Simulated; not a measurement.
Si started on a B site in zincblende BN, 64 atoms, charge −1

All numbers come from an electronic-structure code (PAW, plane waves, no spin–orbit coupling) at the single k point (¼, ¼, ¼) without its symmetry partners. The atoms were relaxed with PBEsol in a fixed cell; other functionals are single points on those atoms unless said otherwise. The valence top and gap of the host come from its small cell on a dense mesh, with the band extrema sought between the mesh points, lined up by the mean potential, PBEsol gap 4.30 eV, HSE06 gap 5.80 eV. The charge correction uses an assumed dielectric constant of 7.1.

Cell: a = 7.212 Å, b = 7.212 Å, c = 7.212 Å, α = 90.00°, β = 90.00°, γ = 90.00°.

Nearest atoms after relaxation, from the placed atom (for vacancies from the middle of the vacant sites): N at 1.69 Å, N at 1.69 Å, N at 1.70 Å, N at 1.77 Å, B at 2.09 Å, B at 2.09 Å, B at 2.51 Å, B at 2.61 Å.

Chemical potentials μ are those of reference phases of the elements at zero temperature by the same functional (the usual solids, diamond for C, grey Sn, and the molecules H2, N2, O2, F2, Cl2, Br2 and S8).

```tsv
functional	E(defect) − E(host) − Σ nμ + q·E_VBM (eV)	monopole (eV)	alignment (eV)	formation energy at E_F = VBM (eV)	moment (μB)	wall time, shared host
PBEsol	10.41	0.40	-0.39	10.42	0 (no spin)	56 s on 8 threads of Neoverse-V2 (relaxation)
HSE06	11.60	0.40	-0.39	11.61	0 (no spin)	45 s on 8 threads of Neoverse-V2
```

Question: How does the monopole term follow by hand for this cubic cell?

Answer: q²·α·e²/(4πε₀)/(2εL) with the Madelung constant α = 2.837 and e²/4πε₀ = 14.40 eV·Å: 1 × 2.837 × 14.40 / (2 × 7.1 × 7.212) = 0.40 eV.

HSE06 one-electron levels near the gap (the ten most localised at most), from the host's valence top, not corrected for the charge's images:

```tsv
level (eV)	spin	filling	atoms sharing it	element of the atom with most weight
-0.30	both	2.00	23.1	spread
0.53	both	2.00	8.7	N
2.49	both	2.00	12.2	B
```

All elements are taken at their own reference at once; growth conditions shift these energies, within the limits that competing phases set.

One k point and a cell of this size can leave errors of several tenths of an eV in such numbers.
